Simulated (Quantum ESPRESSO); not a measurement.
TiTe:

```
Ti Te
1.0
     0.00000    3.31060    3.31060
     3.31060    0.00000    3.31060
     3.31060    3.31060    0.00000
Ti Te
1 1
Direct
  0.00000 0.00000 0.00000
  0.25000 0.25000 0.25000
```

The cell comes from a database or a generator and needn't be the stable form of this composition.

| Quantity | Value |
| --- | --- |
| Program | Quantum ESPRESSO 7.5 |
| Task | single point |
| Functional | PBE |
| Potentials or basis | SSSP 1.3 efficiency PBE |
| Cutoff | 748 eV |
| Density cutoff | 5987 eV |
| k mesh | 7 × 7 × 7 |
| Occupations | fermi-dirac, width 0.05 eV |
| Spin | no spin polarisation |

On this cell: pressure -6.3 GPa; largest force zero by symmetry; band gap on the k mesh none (metal or under the smearing width).

The same run follows on a disturbed copy (atoms moved at random, drawn with an rms of 0.05 Å):

```
Ti Te
1.0
     0.00000    3.31060    3.31060
     3.31060    0.00000    3.31060
     3.31060    3.31060    0.00000
Ti Te
1 1
Direct
  0.00225 0.99972 0.00133
  0.24334 0.24274 0.26456
```

Question: What does the disturbed cell give?

Answer: The energy (extrapolated to zero smearing) moves by +3.3 meV/atom; pressure -6.3 GPa; largest force 0.230 eV/Å; band gap on the k mesh none (metal or under the smearing width).

Forces on the atoms (eV/Å):
```
Ti   0.087  0.067 -0.202
Te  -0.087 -0.067  0.202
```

Stress tensor (GPa, compression positive):
```
-6.25  0.56 -0.18
 0.56 -6.24 -0.24
-0.18 -0.24 -6.28
```

Cost: of two timed runs behind this (PBE single point; inputs of 2 atoms), the shorter took 40 s of wall time and the longer 3.5 min, on one thread of Arm Neoverse V1. Launch command of the longer: `OMP_NUM_THREADS=1 pw.x -in pw.in > pw.out`. The hosts were shared, so the times are rough.
